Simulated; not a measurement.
Level of theory: DFT PBE, scalar-relativistic, plane waves, PAW. Settings: cutoff 420 eV, Γ-centred meshes spaced at most about 0.3 Å⁻¹, and about 0.25 Å⁻¹ or finer for metals (2π included), Gaussian smearing. No spin polarisation.

Each guess is relaxed in cell and atoms at zero pressure, on a coarse mesh first where it starts far from rest and then on a converged one. The steps can't lower the symmetry of the start, but it can rise. Energies are static (0 K, no zero-point motion).

Two unrelaxed guesses for Cd3TeSe2:

A.

```
Cd Te Se
1.0
     3.14735    1.81713    4.95580
    -3.14735    1.81713    4.95580
     0.00000   -3.63425    4.95580
Cd Te Se
3 1 2
Direct
  0.00000 0.50000 0.00000
  0.50000 0.00000 0.00000
  0.00000 0.00000 0.50000
  0.00000 0.00000 0.00000
  0.62572 0.62572 0.62572
  0.37428 0.37428 0.37428
```

B.

```
Cd Te Se
1.0
    -2.12601    2.12601    9.01989
     2.12601   -2.12601    9.01989
     2.12601    2.12601   -9.01989
Cd Te Se
3 1 2
Direct
  0.83333 0.83333 0.00000
  0.50000 0.50000 0.00000
  0.16667 0.16667 0.00000
  0.25000 0.75000 0.50000
  0.58333 0.08333 0.50000
  0.91667 0.41667 0.50000
```

Question: Where do they end, and which end is lower?

Answer: B ends lower, by 0.67 eV/atom. A: R-3m at 28.3 Å³/atom → R-3m at 27.7 Å³/atom; B: I-4m2 at 27.2 Å³/atom → I-4m2 at 31.8 Å³/atom. Counting Se or Te atoms around Cd (for each partner element, those within 1.25 times its shortest distance or 1.15 times the sum of covalent radii, where it is the nearest in units of that sum or under 1.3; a plus sign parts groups by distance over the sum of covalent radii), the end of A has Cd 2+4 and the end of B has Cd 4. The end of A holds Se–Se pairs (shortest 2.38 Å); in the end of B the shortest Se–Se distance is 4.37 Å. End of A. Conventional cell: a = 6.148 Å, c = 15.233 Å. Cd is surrounded by 4 Cd at 3.07 Å, 2 Te at 3.10 Å and 4 Se at 3.30 Å; Te is surrounded by 6 Cd at 3.10 Å and 6 Se at 3.80 Å; around Se lie 1 Se at 2.38 Å, 6 Cd at 3.30 Å and 3 Te at 3.80 Å. End of B. Conventional cell: a = 4.487 Å, c = 18.963 Å. Cd on a site of symmetry 2mm is surrounded by 2 Se at 2.70 Å and 2 Te at 2.83 Å; around Te lie 4 Cd at 2.83 Å; Se has 4 Cd at 2.70 Å; 1 more site not described.

Ends held by symmetry can be saddle points. Spin–orbit coupling, which can matter for Te, is left out.
